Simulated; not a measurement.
**TlF: stable or not**

The cell was found from a structure generator's guess, not taken from experiment.

Method: DFT PBE, scalar-relativistic, plane waves, PAW. Settings of the last relaxation (2-atom cell): 420 eV, 6×6×6 k points, Gaussian smearing of 0.02 eV, no spin polarisation.

```yaml
crystal:
  lattice:
    - [0.00000, 3.07984, 3.07984]
    - [3.07984, 0.00000, 3.07984]
    - [3.07984, 3.07984, 0.00000]
  atoms:
    - { symbol: Tl, position: [0.25000, 0.25000, 0.25000] }
    - { symbol: F, position: [0.50000, 0.50000, 0.50000] }
```

The zero of energy is the elements' standard structures at the same level (F₂ as a molecule); no fitted shifts are applied.

Problem. These tests were run: energy against the elements; phonons on a 4×4×4 q mesh; elastic tensor. What do they show?

Solution.

| test | result |
| --- | --- |
| energy against the elements | −1.676 eV/atom |
| phonons on a 4×4×4 q mesh | imaginary modes down to 30i cm⁻¹ |
| elastic tensor | least eigenvalue 1 GPa |

It fails one test: phonons on a 4×4×4 q mesh. So it isn't even a local minimum.

Spin–orbit coupling, which can matter for Tl, is left out. The run for the phonons used an 8×8×8 k mesh. The run for the elastic tensor used an 8×8×8 k mesh.

Wall times, where recorded: PBE single point (2 atoms), 2.6 s; PBE cell relaxation (2 runs, 2 atoms), 4 to 18 s each; PBE elastic-constant run (2 atoms), 67 s; PBE phonon run, 5.1 min. They ran on one thread of Intel Xeon Platinum 8559C (Emerald Rapids). The times give a sense of scale, and aren't a controlled comparison. The hosts were shared, so the times are rough. The program was a development build.
